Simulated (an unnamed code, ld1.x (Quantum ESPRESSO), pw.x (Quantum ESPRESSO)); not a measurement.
# From atom to crystal: TM potential for calcium (Ca)

calcium, norm-conserving Troullier–Martins (Kleinman–Bylander form), made with ld1.x (Quantum ESPRESSO) 7.5 (PBE, scalar-relativistic). Core [Ar], reference 3d0 4s1.75 4p0 (charge +0.25). Waves: 4p (bound, empty): rc 3.25 bohr; 3d (bound, empty): rc 3.20 bohr; 4s (bound): rc 2.40 bohr. Local part: the s channel. Core correction: a·sin(br)/r model core inside 2.25 bohr.

Atomic tests: cutoffs needed: 10 Ry and 21 Ry (the cutoffs (Ry, on a coarse ladder) from which the occupation-weighted sum of valence levels, in a spherical-Bessel basis at the reference potential, stays within 10 and 1 mRy of its value at 400 Ry) The cutoffs count occupied waves only; the empty 3d level needs 21 Ry at the loose tolerance.; ghost test: no extra level below or beside the all-electron valence levels (p, d, s, f tested) (spherical-Bessel basis up to 400 Ry, 20 bohr box); largest excitation error: +86 meV (all-electron minus pseudo) for 3d1 4s0 4p0, out of 7 test configurations.

Crystal test: diamond Ca in pw.x 7.5, no spin, 8³ k-points, Fermi–Dirac smearing 0.01 Ry, cutoffs 50/200 Ry. The reference is all-electron LAPW (unnamed code) with the same functional, mesh and smearing; V0 and B0 come from Birch–Murnaghan fits to the pressures at five volumes. Errors are pseudo minus all-electron; Δ is the rms difference of the E(V) curves that follow from these fits, minima aligned, over ±6 % about the mean V0. Mesh and smearing are coarse, so the numbers serve the comparison and aren't converged zero-temperature values; the lattice is a test structure that the element need not adopt.

```tsv
V (Å³/atom)	P all-electron (GPa)	P pseudo (GPa)
75.454	0.23	0.22
77.439	0.11	0.10
79.425	-0.00	-0.01
81.411	-0.10	-0.11
83.396	-0.19	-0.20
```

All-electron: a0 = 8.595 Å (V0 = 79.37 Å³/atom), B0 = 4.2 GPa.

Pseudopotential: mean pressure error (GPa): -0.01; a0 (Å): 8.592; a0 error (%): -0.04; B0 error (%): +1.0; Δ (meV/atom): 0.1.

Task: At the middle volume, how do free energy and pressure move when the wave cutoff is lowered (ecutrho kept at four times it)?

Result:

```json
{"cutoff (Ry)": "22", "shift of F (meV/atom)": "+12.9", "shift of P (GPa)": "-0.13"}
{"cutoff (Ry)": "30", "shift of F (meV/atom)": "+2.5", "shift of P (GPa)": "-0.00"}
{"cutoff (Ry)": "40", "shift of F (meV/atom)": "+0.6", "shift of P (GPa)": "-0.01"}
```

The run at the middle volume (29 k-points, 9 iterations) took about 40 s on one core of a shared host (Neoverse-V1, 32 threads, 247 GiB, load 13).
